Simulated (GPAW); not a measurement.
Crystal: SnO2.

```xyz
3
Lattice="3.0233 0.0000 0.0000 0.0000 4.9647 0.0000 0.0000 0.0000 5.9770" Properties=species:S:1:pos:R:3 pbc="T T T"
Sn    1.5116    2.4823    0.0000
O     0.0000    2.4823    4.6364
O     0.0000    2.4823    1.3405
```

The cell was built by a generator and needn't be a form met in nature.

- Program: GPAW 26.7.0
- Task: relaxation of cell and atoms
- Functional: PBE
- Potentials or basis: GPAW PAW data sets (gpaw-data 1.2.1)
- Cutoff: 800 eV
- Basis: pw
- k mesh: 7 × 5 × 4
- Occupations: fermi-dirac, width 0.05 eV
- Spin: no spin polarisation

At the start: pressure 0.0 GPa; volume 29.90 Å³/atom.

Question: How do energy, volume and symmetry change on relaxing?

Answer: Over 16 steps the energy falls by 29.4 meV/atom and the volume is 71.33 Å³/atom (+138.5 %); space group Pmmm (No. 47, to 0.05 Å).

The path:
```
step  energy change (eV)  largest force (eV/Å)  pressure (GPa)  volume (Å³)
   1              0.0000                0.0990            0.04        89.71
   2             -0.0004                0.0640            0.14        89.72
   3             -0.0010                0.0205            0.37        89.84
   4             -0.0014                0.0490            0.43        90.00
   5             -0.0040                0.1585            0.66        91.24
   6             -0.0084                0.2663            0.83        93.73
   7             -0.0178                0.3731            0.85        99.68
   8             -0.0318                0.3790            0.59       109.61
   9             -0.0471                0.2490            0.14       122.43
  10             -0.0590                0.0840           -0.19       136.65
  11             -0.0678                0.0281           -0.24       152.26
  12             -0.0751                0.0430           -0.16       169.53
  13             -0.0818                0.0477           -0.08       188.66
  14             -0.0870                0.0041           -0.02       208.22
  15             -0.0883                0.0153            0.02       215.25
  16             -0.0881                0.0106           -0.01       213.98
```

Final structure:
```xyz
3
Lattice="3.0200 0.0000 0.0000 0.0000 8.5013 0.0000 0.0000 0.0000 8.3345" Properties=species:S:1:pos:R:3 pbc="T T T"
Sn    1.5100    4.2506    0.0000
O     0.0000    4.2506    6.9965
O     0.0000    4.2506    1.3380
```

Caveat: the real-space grid changes only in steps as the cell moves; the volume moved by over 15 % at a fixed basis, so the end points are rough.

Cost: the PBE cell relaxation behind this (3 atoms in its input) took 21 min of wall time on one thread of Arm Neoverse V2. The host was shared, so the time is rough.
